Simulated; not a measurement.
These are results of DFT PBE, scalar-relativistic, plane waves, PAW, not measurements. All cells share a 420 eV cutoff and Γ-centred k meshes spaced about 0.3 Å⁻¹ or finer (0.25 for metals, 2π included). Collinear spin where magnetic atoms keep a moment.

Temperature and zero-point effects are left out.

Two forms of MnH₄ were relaxed alike.

1. (ferromagnetic moments up to 1.8 μB)

```
CELL_PARAMETERS angstrom
2.23551 -1.29168 0.00000
2.23551 1.29168 0.00000
-0.78263 0.00000 8.57827
ATOMIC_POSITIONS crystal
Mn 0.00000 0.00000 0.00000
H 0.64724 0.64724 0.88967
H 0.06972 0.06972 0.52743
H 0.93028 0.93028 0.47257
H 0.35276 0.35276 0.11033
```

2. (ferromagnetic moments up to 1.1 μB)

```
CELL_PARAMETERS angstrom
1.32111 -2.18130 0.00000
1.32111 2.18130 0.00000
0.00000 0.00000 6.32457
ATOMIC_POSITIONS crystal
Mn 0.00000 0.00000 0.00000
H 0.16664 0.16664 0.74654
H 0.83336 0.83336 0.74654
H 0.83336 0.83336 0.25346
H 0.16664 0.16664 0.25346
```

Question: Which would you expect to be lower, and how large is the difference?

Answer: Cell 1 is lower, by 254 meV/atom. Cell 1 has space group C2/m (No. 12), 9.9 Å³/atom and no gap on its mesh; cell 2 has space group Cmmm (No. 65), 7.3 Å³/atom and no gap. Counting H atoms around Mn (those within 1.25 times the shortest such distance or 1.15 times the sum of covalent radii), cell 1 has Mn 6 and cell 2 has Mn 4. Cell 1 holds H–H pairs as short as in free H₂ molecules (shortest 0.75 Å); cell 2 holds H–H pairs (shortest 0.88 Å). Both come from trial cells of a structure search.

Weakly bound directions are ill-defined at this level, which has no dispersion term (C2/m, Cmmm), and this can change margins and order among such cells. With hydrogen, zero-point motion can shift such differences by 10 meV/atom or more. Another magnetic order may lie lower. Cells relaxed within their symmetry can be saddle points.

Run times: of two of the runs behind this (PBE cell relaxation; inputs of 5 atoms), the shorter took 28 s of wall time and the longer 2.7 min, on one thread of Intel Xeon Platinum 8488C (Sapphire Rapids). Launch command: `dft run input.yaml --threads 1 --pin off --max-ram 2560MiB --backend cpu --events-out ev --progress --plain --runs-dir out`. The hosts were shared, and the program was a development build.
